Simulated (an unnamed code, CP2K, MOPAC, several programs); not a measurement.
Energy against volume for SrTe, h-MgO type, at fixed shape and fractional coordinates, computed by several methods (PBE and r2SCAN, where shown, with plane waves in the unnamed code); the cell shown is that of r2SCAN. With free coordinates or axes held, a curve is too stiff, and on another method's shape its minimum isn't the method's own volume. The symmetry is P6_3/mmc (No. 194, hexagonal); conventional cell a = 5.677 Å, c = 6.642 Å, 46.35 Å³ an atom. Sr is surrounded by 5 Te at 3.28–3.32 Å; Te is surrounded by 5 Sr at 3.28–3.32 Å. The structure was generated, not taken from experiment, and needn't be the ground state; spin polarisation is off. Energies count from each curve's lowest point; fits are third-order Birch-Murnaghan.

```
Sr Te
1.0
     5.67695    0.00000    0.00000
    -2.83847    4.91638    0.00000
     0.00000    0.00000    6.64210
Sr Te
2 2
Direct
  0.33333 0.66667 0.25000
  0.66667 0.33333 0.75000
  0.66667 0.33333 0.25000
  0.33333 0.66667 0.75000
```

PBE/SZV (CP2K), on the shape of the cell shown:
```tsv
V (Å³/atom)	E (meV/atom)
40.784	243.31
43.565	119.53
46.345	46.34
49.126	9.83
51.907	0.00
```
The lowest point is an end point, so the minimum isn't bracketed.

light PBE (260 eV, its own mesh), on the shape of the cell shown:
```csv
V (Å³/atom),E (meV/atom)
42.638,37.00
44.491,18.19
46.345,0.00
48.199,5.00
50.053,20.47
51.907,37.21
```
The points scatter about a smooth fit, as a low cutoff and a light mesh can make them, so no fit is quoted.

PM7 (MOPAC), on the shape of the cell shown, as a cluster of 32 atoms at the zone centre:
```
V (Å³/atom)  E (meV/atom)
     40.784          0.00
     43.565        164.59
     46.345        331.52
     49.126        502.54
     51.907        709.08
```
The lowest point is an end point, so the minimum isn't bracketed.

PBE, on the shape of its own relaxed cell:
```tsv
V (Å³/atom)	E (meV/atom)
43.894	14.58
45.295	3.45
46.696	0.00
48.096	3.13
49.497	11.91
```
V₀ = 46.69 Å³ an atom and B₀ = 25 GPa.

Task: PBE/DZVP (CP2K), on the shape of the cell shown, gives

| V (Å³/atom) | E (meV/atom) |
| --- | --- |
| 40.784 | 81.30 |
| 43.565 | 21.74 |
| 46.345 | 0.00 |
| 49.126 | 5.98 |
| 51.907 | 32.34 |

What equilibrium volume and bulk modulus follow?

Result: V₀ = 47.02 Å³ an atom and B₀ = 25 GPa.

Wall times, where recorded: PBE single point in the unnamed code (11 runs, 4 atoms), 0.59 to 2.6 s each on 2 threads. They ran on Arm Neoverse V2. Each time covers all that its run computed. The hosts were shared, and the unnamed code was a development build.
